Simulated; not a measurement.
Level of theory: DFT PBE, scalar-relativistic, plane waves, PAW. Settings: cutoff 420 eV, Γ-centred meshes spaced at most about 0.3 Å⁻¹, and about 0.25 Å⁻¹ or finer for metals (2π included), Gaussian smearing. No spin polarisation in the final relaxations.

These are static total energies at zero pressure. All come from trial cells, and lower structures may exist.

Question: These unrelaxed guesses for B3Sb2P are each relaxed within their symmetry. Order them by the energy at which they end, lowest first.
1.

```
B Sb P
1.0
    -2.23440    2.23440    4.98868
     2.23440   -2.23440    4.98868
     2.23440    2.23440   -4.98868
B Sb P
3 2 1
Direct
  0.75000 0.25000 0.50000
  0.25000 0.75000 0.50000
  0.50000 0.50000 0.00000
  0.67228 0.67228 0.00000
  0.32772 0.32772 0.00000
  0.00000 0.00000 0.00000
```

2.

```
B Sb P
1.0
     5.14011    0.00000    0.00000
     0.00000    5.14011    0.00000
     0.00000    0.00000    4.20212
B Sb P
3 2 1
Cartesian
  2.5701 2.5701 0.0000
  2.5701 2.5701 2.8596
  2.5701 2.5701 1.3426
  0.0000 2.5701 2.1011
  2.5701 0.0000 2.1011
  0.0000 0.0000 2.1011
```

3.

```
B Sb P
1.0
     4.06592    0.00000    0.00000
    -2.03296    3.52119    0.00000
     0.00000    0.00000    7.98673
B Sb P
3 2 1
Direct
  0.66667 0.33333 0.50000
  0.00000 0.00000 0.00000
  0.00000 0.00000 0.50000
  0.33333 0.66667 0.24782
  0.33333 0.66667 0.75218
  0.66667 0.33333 0.00000
```

4.

```
B Sb P
1.0
     2.60667   -4.32562    0.00000
     2.60667    4.32562    0.00000
     0.00000    0.00000    4.16803
B Sb P
3 2 1
Direct
  0.16659 0.83341 0.00000
  0.83341 0.16659 0.00000
  0.00000 0.00000 0.50000
  0.00000 0.50000 0.50000
  0.50000 0.00000 0.50000
  0.50000 0.50000 0.00000
```

Answer: 3 (ends in P-6m2, 0 meV/atom), 2 (ends in P4/mmm, 0.33 eV/atom), 4 (ends in Cmmm, 0.40 eV/atom), 1 (ends in I4/mmm, 0.57 eV/atom). Even the lowest end lies +0.41 eV/atom against the elements.

No dispersion correction is applied, so the spacing and binding between layers, chains or molecules are poorly described (P-6m2), and this can change margins and order among such cells. Spin–orbit coupling, which can matter for Sb, is left out. Cells relaxed within their symmetry can be saddle points. Some candidate types were left out of the draw beforehand, so a known form may be missing.

Run times: 4 of the runs behind this (PBE cell relaxation; inputs of 6 atoms) took 1.9 to 20 min of wall time each, on one thread of Intel Xeon at 2.5 GHz (Skylake/Cascade Lake). Launch command: `dft run input.yaml --threads 1 --pin off --max-ram 2560MiB --backend cpu --events-out ev --progress --plain --runs-dir out`. The hosts were shared, so the times are rough. The program was a development build.
